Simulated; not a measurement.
The calculation used DFT PBE, scalar-relativistic, plane waves, PAW. Several structures of Si₄B were relaxed, and the powder pattern of one of them was computed from 10° to 70° in 2θ (λ = 1.5406 Å; lines under 1 % are left out).

Cu Kα1 powder pattern (kinematic, no thermal factors).
2θ (°) (relative intensity): 24.34 (4), 34.70 (100), 42.84 (1), 49.88 (88), 62.19 (24)

Question: Which structure gives it?
1.

```cif
data_structure
_symmetry_space_group_name_H-M 'Fd-3m:1'
_symmetry_Int_Tables_number 227
_cell_length_a 8.2226
_cell_length_b 8.2226
_cell_length_c 8.2226
_cell_angle_alpha 90.000
_cell_angle_beta 90.000
_cell_angle_gamma 90.000
_cell_volume 555.94
loop_
_atom_site_label
_atom_site_type_symbol
_atom_site_symmetry_multiplicity
_atom_site_Wyckoff_symbol
_atom_site_fract_x
_atom_site_fract_y
_atom_site_fract_z
_atom_site_occupancy
Si1 Si 32 e 0.10762 0.39238 0.10762 1
B1 B 8 a 0.50000 0.00000 0.50000 1
```

2.

```cif
data_structure
_symmetry_space_group_name_H-M 'Im-3m'
_symmetry_Int_Tables_number 229
_cell_length_a 5.1668
_cell_length_b 5.1668
_cell_length_c 5.1668
_cell_angle_alpha 90.000
_cell_angle_beta 90.000
_cell_angle_gamma 90.000
_cell_volume 137.93
loop_
_atom_site_label
_atom_site_type_symbol
_atom_site_symmetry_multiplicity
_atom_site_Wyckoff_symbol
_atom_site_fract_x
_atom_site_fract_y
_atom_site_fract_z
_atom_site_occupancy
Si1 Si 8 c 0.25000 0.25000 0.75000 1
B1 B 2 a 0.00000 0.00000 0.00000 1
```

3.

```cif
data_structure
_symmetry_space_group_name_H-M 'Pm-3m'
_symmetry_Int_Tables_number 221
_cell_length_a 4.1262
_cell_length_b 4.1262
_cell_length_c 4.1262
_cell_angle_alpha 90.000
_cell_angle_beta 90.000
_cell_angle_gamma 90.000
_cell_volume 70.25
loop_
_atom_site_label
_atom_site_type_symbol
_atom_site_symmetry_multiplicity
_atom_site_Wyckoff_symbol
_atom_site_fract_x
_atom_site_fract_y
_atom_site_fract_z
_atom_site_occupancy
Si1 Si 3 d 0.50000 0.00000 0.00000 1
Si2 Si 1 b 0.50000 0.50000 0.50000 1
B1 B 1 a 0.00000 0.00000 0.00000 1
```

Answer: 2. Its strongest line, at 2θ = 34.70°, has d = λ/(2 sin θ) = 2.583 Å and is the (2 0 0) reflection of the conventional Im-3m cell with a = 5.167 Å. The others have their strongest lines at 37.9° (1); 37.7° (3).

The cells needn't be stable.
